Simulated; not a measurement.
LuN: Boltzmann equation against the high-temperature formula — the program, plane waves and PAW

Space group Fm-3m (No. 225), 2 atoms in the cell of the first input below: a = 3.324 Å, b = 3.324 Å, c = 3.324 Å, α = 60.00°, β = 60.00°, γ = 60.00°.

The cell was built from a prototype of a structure type listed for this compound, relaxed without spin–orbit coupling to zero pressure (pressure 0.0 GPa with this functional, without spin–orbit coupling). Functional: PBEsol.

Input:

```yaml
crystal:
  lattice:
    - [0.0, 2.3507446546, 2.3507446546]
    - [2.3507446546, 0.0, 2.3507446546]
    - [2.3507446546, 2.3507446546, 0.0]
  atoms:
    - { symbol: Lu, position: [0.5, 0.5, 0.5] }
    - { symbol: "N", position: [0.0, 0.0, 0.0] }
basis:
  ecutwfc: 420
  ecutrho_ratio: 4
kpoints:
  mp_grid: { grid: [12, 12, 12] }
hamiltonian:
  xc: pbesol
scf:
  occupations: { method: methfessel_paxton, width: 0.2 }
output: {}
phonons:
  supercell: [2, 2, 2]
  qpath:
    path:
      - [[0.0, 0.0, 0.0], [0.5, 0.0, 0.5], [0.625, 0.25, 0.625]]
      - [[0.375, 0.375, 0.75], [0.0, 0.0, 0.0], [0.5, 0.5, 0.5], [0.5, 0.25, 0.75], [0.5, 0.0, 0.5]]
    npoints: 6
  electrical_resistivity: { mesh: [24, 24, 24], temperatures: [50, 100, 200, 300, 500] }
  superconductivity: { mesh: [24, 24, 24], eliashberg_equations: false }
```

```bash
dft run input.yaml --threads 8 --pin off --max-ram 15360MiB --backend cpu --events-out ev --progress --plain --runs-dir out
```

Time: 50 s on 8 threads of Arm Neoverse V2, with other jobs on the host, peak memory 1.9 GiB.

λ_tr,xx from the finest mesh down: 0.167, 0.139, 0.084. The next coarser mesh moves the resistivity at 300 K by 3 % along the axis that moves most.

The run gives λ_tr,xx = 0.167 and a Drude plasma energy ħω_p,xx = 1.29 eV.

Estimate the resistivity along x at 300 K from the high-temperature formula.

ħ/τ = 2π λ_tr k_B T = 0.0271 eV and ρ = 1/(ε0 ω_p² τ) = 121.08 μΩ cm. The Boltzmann solution gives 84.93 μΩ cm, so the estimate is 43 % high; λ_tr itself still moves by 17 % between the two finest meshes.

```csv
T (K),ρ_xx (μΩ cm),ρ_zz (μΩ cm),"formula, xx"
50,1.67,1.67,20.18
100,11.40,11.40,40.36
200,49.14,49.14,80.72
300,84.93,84.93,121.08
500,132.38,132.38,201.80
```

At 50 K the solution is 0.083 times the linear formula, and at 500 K 0.66 times. The formula is meant for temperatures above the phonon energies and for bands that vary little within k_B T.

Caveats: few states lie at the Fermi level, as in a semimetal, so the smearing of 0.2 eV and the mesh draw its small Fermi surface poorly; in a semimetal R_H is a small difference of electron and hole terms, so even its sign is unsure; no spin-orbit coupling, which matters for these elements; not converged in the fine mesh; small supercell, couplings not converged in it; the program warns that its phonon interpolation lacks the long-range dipole term.

The resistivity climbs steeply at low temperature and then more slowly than linearly, so its ratio to the formula peaks at 300 K and falls again by 500 K instead of approaching one. The low-temperature shortfall is expected as phonons freeze out, the stiff nitrogen-dominated optical modes first. Freezing-out cannot explain the renewed drop at 500 K. This suggests that the thermal window there takes in states with more carriers or higher velocities than those at the Fermi level, which a fixed plasma energy and λ_tr leave out. The equal xx and zz values follow from cubic symmetry.

The metallic conduction itself is doubtful, since LuN is generally regarded as a semiconductor with filled N 2p valence states and empty Lu 5d conduction states. The semilocal functional probably places the 5d states too low and makes the two sets overlap. The table therefore tests the formula within this model band structure, but does not predict the resistivity of real LuN, where carriers would come largely from defects such as nitrogen vacancies.
